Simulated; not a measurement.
Theory: DFT PBE, scalar-relativistic, plane waves, PAW. All cells share a 420 eV cutoff and Γ-centred k meshes spaced at most about 0.3 Å⁻¹ (about 0.25 or finer for metals, 2π included). No spin polarisation.

All energies are static (0 K, no zero-point motion).

Task: Order these relaxed structures of Ca3Y2 by energy, lowest first, with the energy over the lowest of them.
A.

```cif
data_structure
_symmetry_space_group_name_H-M 'R-3m:H'
_symmetry_Int_Tables_number 166
_cell_length_a 5.9467
_cell_length_b 5.9467
_cell_length_c 17.9099
_cell_angle_alpha 90.000
_cell_angle_beta 90.000
_cell_angle_gamma 120.000
_cell_volume 548.51
loop_
_atom_site_label
_atom_site_type_symbol
_atom_site_symmetry_multiplicity
_atom_site_Wyckoff_symbol
_atom_site_fract_x
_atom_site_fract_y
_atom_site_fract_z
_atom_site_occupancy
Ca1 Ca 6 c 0.66667 0.33333 0.03390 1
Ca2 Ca 3 b 0.33333 0.66667 0.16667 1
Y1 Y 6 c 0.66667 0.33333 0.23282 1
```

B.

```cif
data_structure
_symmetry_space_group_name_H-M 'P4/nmm:1'
_symmetry_Int_Tables_number 129
_cell_length_a 3.7407
_cell_length_b 3.7407
_cell_length_c 26.9616
_cell_angle_alpha 90.000
_cell_angle_beta 90.000
_cell_angle_gamma 90.000
_cell_volume 377.28
loop_
_atom_site_label
_atom_site_type_symbol
_atom_site_symmetry_multiplicity
_atom_site_Wyckoff_symbol
_atom_site_fract_x
_atom_site_fract_y
_atom_site_fract_z
_atom_site_occupancy
Ca1 Ca 2 c 0.50000 0.00000 0.05494 1
Ca2 Ca 2 c 0.50000 0.00000 0.25026 1
Ca3 Ca 2 c 0.50000 0.00000 0.64059 1
Y1 Y 2 c 0.50000 0.00000 0.45809 1
Y2 Y 2 c 0.50000 0.00000 0.84748 1
```

C.

```cif
data_structure
_symmetry_space_group_name_H-M 'P4/mbm'
_symmetry_Int_Tables_number 127
_cell_length_a 9.9504
_cell_length_b 9.9504
_cell_length_c 3.8727
_cell_angle_alpha 90.000
_cell_angle_beta 90.000
_cell_angle_gamma 90.000
_cell_volume 383.44
loop_
_atom_site_label
_atom_site_type_symbol
_atom_site_symmetry_multiplicity
_atom_site_Wyckoff_symbol
_atom_site_fract_x
_atom_site_fract_y
_atom_site_fract_z
_atom_site_occupancy
Ca1 Ca 4 h 0.17609 0.32391 0.50000 1
Ca2 Ca 2 a 0.00000 0.00000 0.00000 1
Y1 Y 4 g 0.11744 0.61744 0.00000 1
```

Result: B (0 meV/atom), A (56 meV/atom), C (126 meV/atom). Forms: B P4/nmm; A R-3m; C P4/mbm. Counting all near atoms (those within 1.25 times the shortest distance at each site; a plus sign parts nearer from farther groups; a slash parts the counts of unlike sites): B has Ca 12, Y 12; A has Ca 8+6, Y 8+6; C has Ca 12/14, Y 11. All come from invented guesses. Even the lowest of the cells shown lies +0.09 eV/atom against the elements.

Cells relaxed within their symmetry can be saddle points. Some candidate types were left out of the draw beforehand, so a known form may be missing.
